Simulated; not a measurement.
# Structures of Be5Pt: which is lowest?

Plane-wave DFT with scalar-relativistic PAW potentials, cutoff 420 eV, Γ-centred meshes chosen by cell and gap, Gaussian smearing with energies taken to zero width. Every cell was relaxed (cell and atoms) in a run of its own, within the symmetry of its start. Functional: PBE.

Relaxed structures (starts from databases or built by putting these elements on another compound's sites):
A. P6/mmm, 6 atoms in the computed cell, a = 4.220 Å, c = 3.540 Å; sites (symmetry × multiplicity) Be -6m2 × 2 + mmm × 3, Pt 6/mmm × 1; start: built
B. P-62m, 6 atoms in the computed cell, a = 4.206 Å, c = 3.611 Å; sites (symmetry × multiplicity) Be -6.. × 2 + m2m × 3, Pt -62m × 1; start: built

Rank them by energy. Could pressure change the order?

| structure | group | E − E(lowest) (meV/atom) | V (Å³/atom) | gap on mesh (eV) |
| --- | --- | --- | --- | --- |
| B | P-62m | 0.0 | 9.22 | 0.00 |
| A | P6/mmm | 32 | 9.10 | 0.00 |

B is lowest, 32 meV/atom under A. The two lowest differ in volume by under 3 %, too little for a first-order estimate of what pressure does to that pair (other pairs aren't weighed here); with rigid cells even 3 % in favour of the higher one would need about 19 GPa. Other structures may lie lower than all of these, and vibrations aren't counted.

Spin-orbit coupling is left out, which matters for the bands of heavy elements.

Time and hardware: of two timed runs behind this (PBE cell relaxation; inputs of 6 atoms), the shorter took 47 s of wall time and the longer 98 s, on one thread of Arm Neoverse V1. Launch command: `dft run input.yaml --threads 1 --pin off --max-ram 2560MiB --backend cpu --events-out ev --progress --plain --runs-dir out`. The hosts were shared, and the program was a development build.
